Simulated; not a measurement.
Level of theory: DFT PBE, scalar-relativistic, plane waves, PAW. Settings: cutoff 420 eV, Γ-centred meshes spaced at most about 0.3 Å⁻¹, and about 0.25 Å⁻¹ or finer for metals (2π included), Gaussian smearing. No spin polarisation.

Temperature and zero-point effects are left out.

Compare these two cells of Ba3Mo, each relaxed at this level.

A.

Space group Pm-3m (No. 221). a = 5.326 Å, b = 5.326 Å, c = 5.326 Å, α = 90.00°, β = 90.00°, γ = 90.00°
```json
{"atom": "Ba", "site": "3c", "symmetry": "4/mm.m", "x": "0.0000", "y": "0.5000", "z": "0.5000"}
{"atom": "Mo", "site": "1a", "symmetry": "m-3m", "x": "0.0000", "y": "0.0000", "z": "0.0000"}
```

B.

Space group Pm-3n (No. 223). a = 6.726 Å, b = 6.726 Å, c = 6.726 Å, α = 90.00°, β = 90.00°, γ = 90.00°
```
atom  site  symmetry       x       y       z
  Ba    6c     -4m.2  0.0000  0.5000  0.2500
  Mo    2a      m-3.  0.0000  0.0000  0.0000
```

Problem. Which would you expect to be lower, and how large is the difference?

Solution. A is lower, by 62 meV/atom. A has the Cu3Au (L1_2) type, space group Pm-3m (No. 221), 37.8 Å³/atom and no gap on its mesh; B has the A15 type, space group Pm-3n (No. 223), 38.0 Å³/atom and no gap. Counting all near atoms (those within 1.25 times the shortest distance at each site; a plus sign parts nearer from farther groups), A has Ba 12, Mo 12 and B has Ba 2+12, Mo 12. Even the lower one lies +1.06 eV/atom against the reference forms of the elements (uncorrected), so neither is stable at this level. Both come from invented guesses. The lowest form computed isn't among them: it has the BiF3 (D0_3) type, space group Fm-3m (No. 225), 36.6 Å³/atom and lies 17 meV/atom below the best shown.

Cells relaxed within their symmetry can be saddle points. Some structure types and database cells were kept out of the candidates from the start, so a known form may be missing.
